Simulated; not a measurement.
Theory: DFT PBE, scalar-relativistic, plane waves, PAW. All cells share a 420 eV cutoff and Γ-centred k meshes spaced about 0.3 Å⁻¹ or finer (0.25 for metals, 2π included). No spin polarisation.

Relaxed forms of Si₂P:

Cell 1.

```cif
data_structure
_symmetry_space_group_name_H-M 'P-3m1'
_symmetry_Int_Tables_number 164
_cell_length_a 3.6406
_cell_length_b 3.6406
_cell_length_c 11.7126
_cell_angle_alpha 90.000
_cell_angle_beta 90.000
_cell_angle_gamma 120.000
_cell_volume 134.44
loop_
_atom_site_label
_atom_site_type_symbol
_atom_site_symmetry_multiplicity
_atom_site_Wyckoff_symbol
_atom_site_fract_x
_atom_site_fract_y
_atom_site_fract_z
_atom_site_occupancy
Si1 Si 2 d 0.33333 0.66667 0.24033 1
Si2 Si 2 d 0.33333 0.66667 0.03829 1
P1 P 2 d 0.66667 0.33333 0.32400 1
```

Cell 2.

```cif
data_structure
_symmetry_space_group_name_H-M 'P-3m1'
_symmetry_Int_Tables_number 164
_cell_length_a 3.4762
_cell_length_b 3.4762
_cell_length_c 4.5017
_cell_angle_alpha 90.000
_cell_angle_beta 90.000
_cell_angle_gamma 120.000
_cell_volume 47.11
loop_
_atom_site_label
_atom_site_type_symbol
_atom_site_symmetry_multiplicity
_atom_site_Wyckoff_symbol
_atom_site_fract_x
_atom_site_fract_y
_atom_site_fract_z
_atom_site_occupancy
Si1 Si 2 d 0.66667 0.33333 0.82319 1
P1 P 1 b 0.00000 0.00000 0.50000 1
```

Question: Order them by Kohn–Sham gap, widest first, and say which is lowest in energy.

Answer: Gaps on the mesh: 0.67 eV for cell 1, none for cell 2. Lowest in energy is cell 1; cell 2 lies 243 meV/atom higher. The lowest form also has the widest gap. Counting P atoms around Si (those within 1.25 times the shortest such distance or 1.15 times the sum of covalent radii; the shortest distance is added where it is long for a bond; a slash parts the counts of unlike sites): cell 1 (P-3m1, 22.4 Å³/atom) has Si 3/4 from 4.0 Å and Si–Si nets (shortest 2.29 Å); cell 2 (anti-cadmium iodide type, P-3m1, 15.7 Å³/atom) has Si 3.

Gaps are read on each cell's k mesh and can be smaller between its points; Kohn–Sham gaps at this level usually fall short of measured ones, and a small gap can close altogether. No dispersion correction is applied, so the spacing and binding between layers, chains or molecules are poorly described (P-3m1 at 22.4 Å³/atom), and this can change margins and order among such cells. In P-3m1 at 15.7 Å³/atom an odd number of electrons in the primitive cell allows no gap without spin; a larger cell or a magnetic state could open one. With atoms moved at random, cell 1 came back. Cell 2 had no clear such test and can be a saddle point. Some types were kept out of the candidates beforehand, so the set may lack a known form.

The preference for cell 1 follows from its bonding. Its layers are slabs of tetrahedral silicon capped on both faces by phosphorus. The outer Si binds three P and one Si, while the inner Si binds only to silicon, so the four P counted around it from 4.0 Å are not bonded neighbours. Each P has three Si neighbours and a lone pair pointing into the space between layers. Every atom thus reaches an octet, and the gap of 0.67 eV separates filled bonding and lone-pair states from empty antibonding ones.

Cell 2 is much denser, but it places P in a six-fold site suited to an anion in a more ionic solid. Silicon and phosphorus differ too little in electronegativity for that, and the Si–P and Si–Si contacts are both stretched well beyond normal single bonds. The loss of directional covalent bonding probably accounts for most of the 243 meV/atom penalty. The ordering does not show that Si₂P is stable against separation into silicon and a phosphorus-richer phosphide.

Wall time of the runs, where recorded: PBE cell relaxation (2 runs, 3 to 6 atoms), 16 to 65 s each on one thread; PBE phonon run, 3.4 min on 3 threads. They ran on Intel Xeon Platinum 8488C (Sapphire Rapids). Launch command of the longest: `dft run input.yaml --threads 3 --pin off --max-ram 7680MiB --backend cpu --events-out ev --progress --plain --runs-dir out`. Each time covers all that its run computed. The hosts were shared, and the program was a development build.
